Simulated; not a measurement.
Structure: anatase ZrO₂, at its r2SCAN minimum. It is tetragonal, I4_1/amd (No. 141); conventional cell a = 4.014 Å, c = 10.695 Å, 14.36 Å³ an atom. Zr is surrounded by 6 O at 2.07–2.15 Å; O is surrounded by 3 Zr at 2.07–2.15 Å.

3 runs of a PAW code on this cell differ in the functional (and in the settings that go with it). Levels are in eV from each run's valence top; v1 is the last filled band, c1 the first empty one.

Run A, mean stress 0.0 GPa (compression positive):
```tsv
point	v5	v3	v1	c1	c2	c3
Γ	-0.75	-0.29	-0.29	4.49	5.57	6.22
X	-2.10	-1.32	-0.06	5.86	5.86	6.06
P	-2.24	-1.03	-0.21	5.90	5.90	6.00
N	-1.37	-0.62	-0.27	5.87	5.94	6.40
```

Run B, mean stress -1.4 GPa (compression positive):
```tsv
point	v5	v3	v1	c1	c2	c3
Γ	-0.79	-0.34	-0.30	6.07	7.25	7.74
X	-2.23	-1.41	-0.07	7.54	7.54	7.76
P	-2.38	-1.10	-0.22	7.58	7.58	7.70
N	-1.46	-0.65	-0.31	7.55	7.60	8.13
```

Run C, mean stress +2.7 GPa (compression positive):
```tsv
point	v5	v3	v1	c1	c2	c3
Γ	-0.72	-0.29	-0.28	3.94	5.01	5.75
X	-2.07	-1.32	-0.06	5.32	5.32	5.54
P	-2.21	-1.01	-0.22	5.38	5.38	5.47
N	-1.37	-0.61	-0.27	5.35	5.39	5.85
```

Task: Match the runs to PBE, r2SCAN, DDH-PBE0.

Result: A is r2SCAN, B is DDH-PBE0, C is PBE. In order of the gap: PBE 3.94, r2SCAN 4.49, DDH-PBE0 6.07 eV. The stress vanishes for r2SCAN, which relaxed the cell.

Spin-unpolarised throughout. Whether this structure exists isn't addressed.

The program warns that its thresholds are loose for a hybrid's stress.

Run times: 6 timed runs behind this (inputs of 6 atoms) needed 8 to 84 s of wall time each (median 26 s), on 2 threads of AMD EPYC 7R13 (Zen 3), plus one NVIDIA H100 GPU for 2 of the runs. For example: PBE band structure, 8 s on 2 threads; r2SCAN single point, 12 s on 2 threads; r2SCAN relaxation, 22 s on 2 threads; PBE relaxation, 30 s on 2 threads. This isn't a like-for-like benchmark. The hosts were shared, so the times are rough. The program was a development build.
